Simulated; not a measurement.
## Competing defect configurations in wurtzite ZnO, charge 0

Calculated with an electronic-structure code (density functional theory, PAW, plane waves); no spin–orbit coupling unless a column names it. Supercell Zn47O47, charge 0, a = 9.690 Å, b = 11.189 Å, c = 10.429 Å, α = 90.00°, β = 90.00°, γ = 90.00°, the single k point (¼, ¼, ¼) without its symmetry partners. All starts hold the same atoms, so total energies compare directly. Each was relaxed with PBEsol in a fixed cell; other functionals are single points on PBEsol atoms.

Starts (places in fractions of the cell):
- start 1: a Zn vacancy and an O vacancy, 8.14 Å apart on the ideal sites at (0.500, 0.417, 0.499; 0.000, 0.833, 0.939)
- start 2: a Zn vacancy and an O vacancy, 1.97 Å apart on the ideal sites at (0.500, 0.417, 0.499; 0.333, 0.333, 0.439)
- start 3: a Zn vacancy and an O vacancy, 3.24 Å apart on the ideal sites at (0.500, 0.417, 0.499; 0.500, 0.417, 0.189)
- start 4: a Zn vacancy and an O vacancy, 1.98 Å apart on the ideal sites at (0.500, 0.417, 0.499; 0.500, 0.417, 0.689)

Q: Which start is likely to end lowest, and by about how much?

A: PBEsol: start 2, by 0.27 eV over the next; HSE06: start 2, by 0.33 eV over the next.

```
  start  PBEsol energy above the lowest (eV)  HSE06 energy above the lowest (eV)  moment (μB; PBEsol, HSE06)     nearest atoms at the end (Å)
start 1                                 1.61                                1.85                 0 (no spin)   O 2.14, O 2.14, O 2.17, O 2.21
start 2                                 0.00                                0.00                 0 (no spin)  O 2.09, O 2.10, O 2.32, Zn 3.11
start 3                                 0.67                                0.75                 0 (no spin)   O 2.06, O 2.07, O 2.08, O 2.45
start 4                                 0.27                                0.33                 0 (no spin)  O 2.06, O 2.06, O 2.07, Zn 3.10
```

The functionals agree on the lowest. By HSE06 the Boltzmann weight of the second against the lowest is about 0.02 at 1000 K, before site counts and vibrations. By HSE06, against the pair started farthest apart (start 1), the nearest (start 2) lies 1.85 eV lower; the far pair isn't yet free of its partner and images.

Nearest atoms count from the first placed atom, else from the first vacant site. Each end is a point of small forces, not tested as a minimum, and a lower structure may exist that no start reached.

Timing: 8 timed runs behind this (inputs of 94 atoms) needed 6 to 36 s of wall time each (median 22 s), on one NVIDIA GB200 GPU, with 8 threads of Arm Neoverse V2. For example: PBEsol relaxation (2 runs), 6.5 to 8.8 s each; HSE06 single point (4 runs), 35 to 36 s each. Launch command: `dft run in.yaml --threads 8 --pin off --max-ram 118750MiB --runs-dir r --events-out ev --progress --plain --backend cuda --devices 0, --max-vram 170GiB`. The times give a sense of scale, and aren't a controlled comparison. The hosts were shared, and the program was a development build.
